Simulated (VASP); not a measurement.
A run of VASP 6.6.1:

File INCAR:

```
SYSTEM = Ba2ZrO4
ALGO = Fast
EDIFF = 1E-4
EDIFFG = -0.08
ENCUT = 520
GGA = PE
IBRION = 2
ISIF = 3
ISMEAR = 0
LASPH = .True.
LCHARG = .False.
LREAL = .False.
LWAVE = .False.
NELM = 60
NSW = 24
PREC = Normal
SIGMA = 0.15
```

Contents of KPOINTS:

```
k-points
0
Gamma
  4 4 4
  0 0 0
```

The input POSCAR:

```
Ba2ZrO4
1.0
   -2.7806705800      2.7806705800      4.5506172400
    2.7806705800     -2.7806705800      4.5506172400
    2.7806705800      2.7806705800     -4.5506172400
Ba Zr O
2 1 4
Direct
    0.5000000000      0.0000000000      0.5000000000
    0.0000000000      0.5000000000      0.5000000000
    0.0000000000      0.0000000000      0.0000000000
    0.4029644300      0.4029644300      0.0000000000
    0.5970355700      0.5970355700      0.0000000000
    0.7500000000      0.2500000000      0.5000000000
    0.2500000000      0.7500000000      0.5000000000
```

Potentials or basis: VASP PAW PBE potentials, release 64 (Ba_sv, Zr_sv, O).

Run with:

```bash
$ cat potpaw_PBE.64/Ba_sv/POTCAR potpaw_PBE.64/Zr_sv/POTCAR potpaw_PBE.64/O/POTCAR > POTCAR
$ mpirun -np 1 vasp_std > vasp.out
```

Hardware: 1 thread of Intel(R) Xeon(R) Platinum 8259CL CPU @ 2.50GHz (Skylake/Cascade Lake), with other jobs on the host.

Problem. How long does it take, and how much memory?

Solution. Wall time 7.9 min on 1 thread of Intel(R) Xeon(R) Platinum 8259CL CPU @ 2.50GHz (Skylake/Cascade Lake) (shared host), peak memory 0.25 GiB. Counts: scf iterations 134, k points 13, ion steps 10.
